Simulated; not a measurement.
# Structures of Ba₃Rh: which is lowest?

Plane-wave DFT with scalar-relativistic PAW potentials, cutoff 420 eV, Γ-centred meshes chosen by cell and gap, Gaussian smearing with energies taken to zero width. Every cell was relaxed (cell and atoms) in a run of its own, within the symmetry of its start. Functional: PBE.

Relaxed structures (starts from databases or built by putting these elements on another compound's sites):
A. Pm-3m, 4 atoms in the computed cell, a = 5.279 Å; sites (symmetry × multiplicity) Ba 4/mm.m × 3, Rh m-3m × 1; start: built
B. R-3c, 8 atoms in the computed cell, a = 7.730 Å, c = 21.948 Å; sites (symmetry × multiplicity) Ba .2 × 18, Rh -3. × 6; start: built

Problem. Rank them by energy. Could pressure change the order?

Solution.
```tsv
structure	group	E − E(lowest) (meV/atom)	V (Å³/atom)	gap on mesh (eV)
B	R-3c	0.0	47.33	0.00
A	Pm-3m	436	36.78	0.00
```

B is lowest, 436 meV/atom under A. A is denser by 10.55 Å³/atom, so pressure favours it: ΔE/ΔV, with ΔE in eV and 1 eV/Å³ = 160.2 GPa, gives about 7 GPa for equal enthalpy if both cells were rigid, a rough figure since the two compress differently. Other structures may lie lower than all of these, and vibrations aren't counted.

Spin-orbit coupling is left out, which matters for the bands of heavy elements.

Of two timed runs behind this (PBE cell relaxation; inputs of 4 to 8 atoms), the shorter needed 24 s of wall time and the longer 1.7 min, on one thread of Intel Xeon 6975P-C (Granite Rapids). Launch command: `dft run input.yaml --threads 1 --pin off --max-ram 2560MiB --backend cpu --events-out ev --progress --plain --runs-dir out`. The hosts were shared, and the program was a development build.
